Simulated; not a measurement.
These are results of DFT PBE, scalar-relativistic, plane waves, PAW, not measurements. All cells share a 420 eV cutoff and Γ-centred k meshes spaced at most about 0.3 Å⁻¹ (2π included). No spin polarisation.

Temperature and zero-point effects are left out.

Two forms of Tl3ICl2 were relaxed alike.

A.

```
Tl I Cl
1.0
     4.74111    0.00000    0.00000
     0.00000    4.74111    0.00000
     0.00000    0.00000   10.42301
Tl I Cl
3 1 2
Direct
  0.00000 0.50000 0.34876
  0.50000 0.00000 0.65124
  0.50000 0.50000 0.00000
  0.00000 0.00000 0.00000
  0.00000 0.50000 0.63104
  0.50000 0.00000 0.36896
```

B.

```
Tl I Cl
1.0
     4.61243    0.00000    0.00000
    -2.30622    3.99448    0.00000
     0.00000    0.00000   12.35361
Tl I Cl
3 1 2
Direct
  0.66667 0.33333 0.28879
  0.66667 0.33333 0.66286
  0.66667 0.33333 0.97689
  0.33333 0.66667 0.47672
  0.00000 0.00000 0.13552
  0.33333 0.66667 0.82272
```

Question: Which is lower in energy, and by how much?

Answer: B is lower, by 40 meV/atom. A has space group P-4m2 (No. 115), 39.0 Å³/atom and a gap of 1.56 eV on its mesh; B has space group P3m1 (No. 156), 37.9 Å³/atom and a gap of 2.12 eV. The shortest distance is 2.94 Å (Tl–Cl) in A and 3.27 Å (Tl–Cl) in B. In A, Tl on a site of symmetry 2mm is surrounded by 1 Cl at 2.94 Å and 4 Cl at 3.36 Å; around I lie 4 Tl at 3.35 Å; Cl has 1 Tl at 2.94 Å and 4 Tl at 3.36 Å; 1 more site not described. In B, around Tl on its first site lie 3 Cl at 3.27 Å, 3 I at 3.53 Å and 1 Tl at 3.85 Å; around I lie 6 Tl at 3.52–3.53 Å; Cl on its first site is surrounded by 6 Tl at 3.27–3.31 Å; 3 more sites not described. Both come from invented guesses. The lowest form computed isn't among them: it has I and Cl ordered on rock salt sites, space group P-3m1 (No. 164), 38.0 Å³/atom and lies 21 meV/atom below the best shown.

No dispersion correction is applied, so the spacing and binding between layers, chains or molecules are poorly described (P-4m2), and this can change margins and order among such cells. Spin–orbit coupling, which can matter for I and Tl, is left out. Kohn–Sham gaps at this level usually fall short of measured ones. The missing spin–orbit coupling can work the other way here. Cells relaxed within their symmetry can be saddle points. Some types were kept out of the candidates beforehand, so the set may lack a known form.
